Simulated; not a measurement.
Computed with DFT PBE, scalar-relativistic, plane waves, PAW. Settings: cutoff 420 eV, Γ-centred meshes spaced at most about 0.3 Å⁻¹, and about 0.25 Å⁻¹ or finer for metals (2π included), Gaussian smearing. No spin polarisation.

Each guess is relaxed in cell and atoms at zero pressure, on a coarse mesh first where it starts far from rest and then on a converged one. The steps can't lower the symmetry of the start, but it can rise. Energies are static (0 K, no zero-point motion).

Two unrelaxed guesses for In₂GeS₂:

A.

```yaml
crystal:
  lattice:
    - [-2.73002, 2.73002, 4.81727]
    - [2.73002, -2.73002, 4.81727]
    - [2.73002, 2.73002, -4.81727]
  atoms:
    - { symbol: In, position: [0.79976, 0.79976, 0.00000] }
    - { symbol: In, position: [0.20024, 0.20024, 0.00000] }
    - { symbol: Ge, position: [0.50000, 0.50000, 0.00000] }
    - { symbol: S, position: [0.75000, 0.25000, 0.50000] }
    - { symbol: S, position: [0.25000, 0.75000, 0.50000] }
```

B.

```yaml
crystal:
  lattice:
    - [4.45408, 0.00000, 0.00000]
    - [-2.22704, 3.85734, 0.00000]
    - [0.00000, 0.00000, 7.74889]
  atoms:
    - { symbol: In, position: [0.66667, 0.33333, 0.22640] }
    - { symbol: In, position: [0.66667, 0.33333, 0.77360] }
    - { symbol: Ge, position: [0.00000, 0.00000, 0.50000] }
    - { symbol: S, position: [0.00000, 0.00000, 0.00000] }
    - { symbol: S, position: [0.33333, 0.66667, 0.50000] }
```

Question: Where do they end, and which end is lower?

Answer: B ends lower, by 104 meV/atom. A: I4/mmm at 28.7 Å³/atom → I4/mmm at 24.1 Å³/atom; B: P-6m2 at 26.6 Å³/atom → P-6m2 at 27.1 Å³/atom. Counting Ge or S atoms around In (for each partner element, those within 1.25 times its shortest distance or 1.15 times the sum of covalent radii, where it is the nearest in units of that sum or under 1.3; a plus sign parts groups by distance over the sum of covalent radii; the shortest distance is added where it exceeds 1.18 times the sum of covalent radii), the end of A has In 5 and the end of B has In 3+3 from 3.0 Å. End of A. Conventional cell: a = 5.301 Å, c = 8.563 Å. In is surrounded by 4 S at 2.75 Å, 1 In at 2.81 Å and 1 Ge at 2.88 Å; Ge is surrounded by 2 In at 2.88 Å; S has 4 In at 2.75 Å. End of B. Conventional cell: a = 4.295 Å, c = 8.485 Å. Around In lie 3 S at 3.00 Å, 1 In at 3.37 Å, 3 S at 3.56 Å and 3 Ge at 3.56 Å; around Ge lie 3 S at 2.48 Å and 6 In at 3.56 Å; around S on its first site lie 6 In at 3.00 Å; 1 more site not described.

Cells without such a test can be saddle points. Shaken at random and relaxed again, the end of B falls into a cell with space group P3m1 (No. 156), 207 meV/atom lower, so it is a saddle point or a shallow minimum. Neither end is the lowest form computed: that has space group P-3m1 (No. 164) and lies 210 meV/atom below the better end. Some types were kept out of the candidates beforehand, so the set may lack a known form.
